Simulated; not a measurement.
**SrBr₂ (fluorite): gap against strain (xy shear, engineering strain (angle))**

SrBr₂ built on the fluorite prototype, relaxed with r2SCAN in a PAW code, then strained (xy shear, engineering strain (angle); angles, axes as in the cell below) with the atoms relaxed again within the symmetry that is left. Space group Fm-3m (No. 225), cubic; conventional cell a = 7.405 Å, 33.84 Å³ an atom. Sr is surrounded by 8 Br at 3.21 Å; Br is surrounded by 4 Sr at 3.21 Å. Spin-unpolarised throughout. Whether this structure exists isn't addressed.

```xyz
3
Lattice="0.0000 3.7026 3.7026 3.7026 0.0000 3.7026 3.7026 3.7026 0.0000" Properties=species:S:1:pos:R:3 pbc="T T T"
Sr    0.0000    0.0000    0.0000
Br    1.8513    1.8513    1.8513
Br    5.5538    5.5538    5.5538
```

Gaps are the least over each mesh (PBE 6×6×6, r2SCAN 6×6×6, HSE06 4×4×4 when unstrained) and the special points, which keep their unstrained names; stress is the change from the unstrained cell, compression positive.

```
strain (%)  gap, PBE (eV)  gap, r2SCAN (eV)  gap, HSE06 (eV)  edges, HSE06  xy stress, r2SCAN (GPa)  energy rise, r2SCAN (meV/atom)
     -3.29          4.193             4.844            5.318         X → Γ                    +0.21                             0.7
       0.0          4.193             4.844            5.319         X → Γ                     0.00                             0.0
     +4.51          4.192             4.844            5.318         X → Γ                    -0.28                             1.3
     +5.85          4.191             4.844            5.317         X → Γ                    -0.37                             2.3
```

Task: Estimate the row for a strain of +0.46 %.

Result:
```
strain (%)  gap, PBE (eV)  gap, r2SCAN (eV)  gap, HSE06 (eV)  edges, HSE06  xy stress, r2SCAN (GPa)  energy rise, r2SCAN (meV/atom)
     +0.46          4.193             4.844            5.319         X → Γ                    -0.03                             0.0
```

The runs are scalar-relativistic, without spin-orbit coupling.

The meshes of the hybrids are coarse, so their gaps aren't converged to the digits shown.

Run times: 18 timed runs behind this (inputs of 3 atoms) needed 1.4 to 69 s of wall time each (median 4.3 s), on 2 to 4 threads of Arm Neoverse V1 (where recorded). For example: PBE band structure, 1.4 s on 2 threads; PBE single point (4 runs), 1.6 to 3 s each on 4 threads; PBE relaxation, 3.2 s on 2 threads; r2SCAN single point (5 runs), 2.7 to 6.9 s each on 2 to 4 threads; r2SCAN relaxation, 7.1 s on 2 threads; HSE06 single point (5 runs), 26 to 69 s each on 2 to 4 threads. This isn't a like-for-like benchmark. Some hosts were shared, so the times are rough. The program was a development build.
